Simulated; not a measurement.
What DFT gives for CBr₃

```
Br C
1.0
     3.37987    5.84122    0.00000
     3.37987   -5.84122    0.00000
     2.25546    0.00000   -5.97522
Br C
6 2
Direct
  0.22400 0.22400 0.79800
  0.77600 0.77600 0.20200
  0.96200 0.60000 0.73600
  0.40000 0.03800 0.26400
  0.03800 0.40000 0.26400
  0.60000 0.96200 0.73600
  0.17500 0.82500 0.00000
  0.82500 0.17500 0.00000
```

The numbers come from plane-wave PAW DFT: PBE, no spin polarisation, 420 eV, 6×6×5 Γ-centred k points, gaussian occupations (width 0.0182 eV). Nothing was relaxed.

(1) What does the stress say?

(2) What is the formation energy?

(3) Describe some of the short contacts.

(4) Which atom feels the largest force, and which way?

(5) Metal or insulator?

Origin: a known structure type with other elements, at an estimated volume, so it need not be a known compound. Caveats: many states at the Fermi level without spin polarisation, so a magnetic state may lie lower.

## Answers

(1) The pressure is -5.1 GPa (compression positive), so with the atoms held at these fractions the cell would first shrink.

(2) 1.38 eV an atom against the elements' usual phases (free molecules for gases, crystals otherwise, with no correction for O₂ or N₂), so at this geometry it isn't bound against them. Relaxing would lower it.

(3) Br–C at 2.60 Å: least valence density 0.29 e/Å³ and ELF 0.42 there. Both are smooth PAW fields, read partly inside the augmentation spheres.

(4) The largest is on Br6 (and as large on other atoms): 0.77 eV/Å, components (0.23, -0.36, -0.64). It makes 43° with the line to a nearest neighbour, C8 at 2.61 Å, pointing towards it.

(5) It is a metal, with about 14 states/eV a cell as the mean within 0.25 eV of the Fermi level, mostly Br p (94 %).

Timing: the run behind this (8 atoms in its input) took 70 s of wall time on one thread (processor not recorded). The program was a development build.
